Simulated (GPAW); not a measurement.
CuS:

```
Cu S
1.0
     3.43555    0.00000    0.00000
    -1.71777    2.97527    0.00000
     0.00000    0.00000    3.35293
Cu S
1 1
Direct
  0.00000 0.00000 0.00000
  0.66667 0.33333 0.50000
```

Measurements of this composition are mostly on another form, of space group No. 194.

Base run:

- Program: GPAW 26.7.0
- Functional: LDA
- Potentials or basis: the program's PAW data sets (release 1.2.1) made for this functional
- Cutoff: 600 eV
- Basis: pw
- k mesh: 6 × 6 × 6
- Occupations: gaussian, width 0.05 eV
- Spin: collinear spin, ferromagnetic start
- Starting moments: [1.0, 0.0] μB
- Hubbard terms: Cu d U = 7 eV

Its results: pressure -14.4 GPa; site moments Cu +0.03; S +0.04 μB.

Question: The run is repeated on the same cell with these changes: start of the occupation matrix from random to atoms; fixed moment from none to 1 μB. What comes out?

Answer: Pressure -12.3 GPa; site moments Cu +0.23; S +0.47 μB.

Caveats: with these Cu and Au data sets, volumes or pressures lay over 1.5 % or 2 GPa off other programs in two to four cells of ten; the occupation matrix was held by a function in the script for the first cycles and then freed (some runs); the end state hangs on it (some runs); the total moment is fixed, so each spin has its own Fermi level (some runs); a cell with one magnetic atom can't hold antiferromagnetic order, which such compounds often take (some runs).

Run times: of two timed runs behind this (inputs of 2 atoms), the shorter took 40 s of wall time and the longer 4.6 min, on one thread of Intel Xeon at 2.5 GHz (Skylake/Cascade Lake) or Intel Xeon at 2.7 GHz. The hosts were shared with other jobs, which can slow a run.
